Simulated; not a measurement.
Zr2S: phonons across the zone

These are results of DFT PBE, scalar-relativistic, plane waves, PAW, not measurements. Cutoff 420 eV, 18×18×8 k-points (Γ-centred), Fermi-Dirac smearing of 0.15 eV. No spin polarisation. Phonons by linear response, acoustic sum rule imposed.

Relaxed structure:
```
Zr S
1.0
     3.54898    0.00000    0.00000
    -1.77449    3.07350    0.00000
     0.00000    0.00000    5.59570
Zr S
2 1
Direct
  0.33333 0.66667 0.27621
  0.66667 0.33333 0.72379
  0.00000 0.00000 0.00000
```

It was reached by relaxing an invented guess, and it needn't be the stable form of this composition. In a metal, frequencies and elastic constants depend on the k mesh and the smearing, soft modes and shear constants most. Some empty bands missed the eigensolver's threshold. The q mesh is coarse, so values between its points are rough.

Force constants from linear response on a 2×2×1 q mesh.

**Question.** Is the structure dynamically stable on this mesh?

**Answer.** Yes, on this mesh: no mode is imaginary. Between the mesh points the interpolation dips to 12i cm⁻¹.

**Question.** Give the frequencies (cm⁻¹; i marks imaginary ones) at the irreducible q points, in fractions of the reciprocal vectors.

**Answer.**
| q | star | frequencies |
| --- | --- | --- |
| 0.000 0.000 0.000 | 1 | 0 0 0 124 124 163 321 321 357 |
| 0.000 -0.500 0.000 | 3 | 128 142 145 146 154 193 326 329 358 |

Run time: a run of the PBE phonon calculation behind this took 27 min of wall time on one thread of Arm Neoverse V2, with a peak memory of 1.8 GiB. Launch command: `dft run input.yaml --threads 1 --pin off --max-ram 2560MiB --backend cpu --events-out ev --progress --plain --runs-dir out`. The host was shared, and the program was a development build.
